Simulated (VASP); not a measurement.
# PbS, relaxation of the atoms: which settings are enough?

PbS, P1 (no. 1), 8 atoms in the cell. PBE, relaxation of the atoms; PAW potentials Pb_d, S (PBE set). VASP 6.6.1.

Wanted: energy within 1 meV/atom; two shortest distances of each atom within 0.01 Å.

Energy: the end points lie up to 14 meV/atom apart, so some runs ended in another structure or stopped before they left it.

POSCAR:
```
PbS
1.0
    7.0038670000      0.0000000000      0.0000000000
    0.0000000000      6.1458720000      0.0000000000
    0.0000000000      0.0000000000      6.2773720000
Pb S
4 4
Direct
    0.2563810000      0.8402820000      0.5475210000
    0.7400710000      0.1700260000      0.5488000000
    0.7476510000      0.6965990000      0.0022620000
    0.2558720000      0.3011120000      0.0042730000
    0.7456770000      0.7467160000      0.4041020000
    0.2588860000      0.2427360000      0.4061950000
    0.4952270000     -0.0074790000      0.8578120000
    0.0002360000      0.0100080000      0.8688340000
```

The series start from Force threshold EDIFFG (eV/Å): -0.02; Electronic threshold EDIFF (eV): 1e-6; Relaxation method: conjugate gradient, POTIM 0.5; Mixing and least electronic steps: default. Each series keeps the choices made before it, and each single choice may use up half of a tolerance.

## Force threshold EDIFFG (eV/Å)

| Force threshold EDIFFG (eV/Å) | Energy less reference (meV/atom) | Two shortest distances of each atom, largest deviation (Å) |
|---|---|---|
| -0.1 | 14.2 | 0.035 |
| -0.05 | 14.0 | 0.037 |
| -0.03 | 0.3 | 0.009 |
| -0.02 | 0.0 | 0.002 |
| -0.01 | 0.0 | 0.001 |
| -0.005 | 0.0 | 0.000 |
| -0.002 (reference) | 0.0 | 0.000 |

Chosen: -0.02, the loosest value from which every tighter one stays within half of the tolerance.

## Electronic threshold EDIFF (eV)

| Electronic threshold EDIFF (eV) | Energy less reference (meV/atom) | Two shortest distances of each atom, largest deviation (Å) |
|---|---|---|
| 0.001 | 13.9 | 0.036 |
| 0.0001 | 0.2 | 0.004 |
| 1e-5 | 0.0 | 0.002 |
| 1e-6 | 0.0 | 0.002 |
| 1e-7 (reference) | 0.0 | 0.000 |

Chosen: 0.0001.

## Relaxation method

| Relaxation method | Energy less reference (meV/atom) | Two shortest distances of each atom, largest deviation (Å) |
|---|---|---|
| conjugate gradient, POTIM 0.5 | 0.0 | 0.000 |
| conjugate gradient, POTIM 0.2 | -0.1 | 0.004 |
| conjugate gradient, POTIM 1.0 | 0.4 | 0.003 |
| quasi-Newton, POTIM 0.5 | 13.7 | 0.041 |
| quasi-Newton, POTIM 0.3, 10 steps kept | no result | no result |
| quasi-Newton, POTIM 0.5, at least 5 electronic steps | 13.7 | 0.041 |
| damped dynamics, POTIM 0.2, SMASS 0.4 | 0.6 | 0.003 |
| damped dynamics, POTIM 0.4, SMASS 0.8 | 0.6 | 0.003 |
| velocity quench, POTIM 0.1 | 0.5 | 0.003 |

Chosen: conjugate gradient, POTIM 0.5.

## Mixing and least electronic steps

| Mixing and least electronic steps | Energy less reference (meV/atom) | Two shortest distances of each atom, largest deviation (Å) |
|---|---|---|
| default | 0.0 | 0.000 |
| MAXMIX 40 | 0.2 | 0.003 |
| NELMIN 4 | 0.0 | 0.001 |
| NELMIN 4, MAXMIX 40 | 0.1 | 0.002 |
| ALGO Fast | 13.8 | 0.039 |

Chosen: default.

## All choices together

| Input | Energy less reference (meV/atom) | Two shortest distances of each atom, largest deviation (Å) |
|---|---|---|
| program defaults (naive) | 14.2 | 0.033 |
| chosen settings | 0.2 | 0.004 |
| reference settings throughout | 0.0 | 0.000 |

The tolerance is met.

## The input

INCAR:
```
SYSTEM = PbS
PREC = Normal
ENCUT = 300
EDIFF = 1E-4
ISMEAR = 0
SIGMA = 0.05
LREAL = .False.
LASPH = .True.
NELM = 100
ALGO = Normal
LWAVE = .False.
LCHARG = .False.
IBRION = 2
NSW = 150
ISIF = 2
EDIFFG = -0.02
POTIM = 0.5
KPAR = 8
```

KPOINTS:
```
k-points
0
Gamma
  3 3 3
```

Commands:
```
cat potpaw_PBE.64/Pb_d/POTCAR potpaw_PBE.64/S/POTCAR > POTCAR
mpirun -np 8 vasp_std > vasp.out
```

Limits: this is another structure than the stable one of the compound; the start was distorted on purpose (atoms moved at random), so the space group given is the start's and not the crystal's.

The chosen input took VASP 6.6.1 154 s on 8 cores (Intel Xeon Platinum 8559C (Emerald Rapids)), a shared host.

## An input that fails: ionic step far too long

VASP's message: internal error in: us.F  at line: 1398 internal ERROR SETYLM_AUG: -18 31 1782 42 -19 30 30 If you are not a developer, you should not encounter this problem. Please submit a bug report.

Changes against the starting input:
```
- NELM = 100
- IBRION = 2
- NSW = 150
- POTIM = 0.5
+ NELM = 60
+ IBRION = 3
+ NSW = 30
+ POTIM = 5.0
+ SMASS = 0.4
```
